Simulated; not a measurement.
GePd:

```xyz
2
Lattice="3.1717 0.0000 0.0000 0.0000 3.1717 0.0000 0.0000 0.0000 3.1717" Properties=species:S:1:pos:R:3 pbc="T T T"
Ge    0.0000    0.0000    0.0000
Pd    1.5858    1.5858    1.5858
```

The cell was built by a generator and needn't be a form met in nature.

Base run:

* Program: an electronic-structure code
* Functional: r2SCAN
* Potentials or basis: built-in PAW
* Cutoff: 500 eV (not typed: the program's choice for these potentials)
* k mesh: 8 × 8 × 8
* Occupations: fermi-dirac, width 0.05 eV
* Spin: no spin polarisation
* Hubbard terms: Pd d U = 2 eV

Its results: band gap on the k mesh none (metal or under the smearing width); pressure -3.0 GPa.

Question: The run is repeated on the same cell with these changes: hubbard terms from Pd d U = 2 eV to Pd d U = 4 eV. What comes out?

Answer: Band gap on the k mesh none (metal or under the smearing width); pressure -2.2 GPa.

Caveats: U without spin polarisation on a metal has little footing; the PAW data sets come from PBE, with cores solved anew for the run's functional, which leaves a small shift of forces and pressure; the U is typed as a test and isn't derived for this compound; the density of states is complete only up to the lowest level of the last band computed.

Of two timed runs behind this (inputs of 2 atoms), the shorter took 4.7 s of wall time and the longer 5.1 s, on 2 threads of Intel Xeon Platinum 8259CL (Skylake/Cascade Lake). Launch command: `dft run input.yaml --threads 2 --pin off --max-ram 5632MiB --backend cpu --events-out ev --progress --plain --runs-dir out`. The hosts were shared, so the times are rough. The program was a development build.
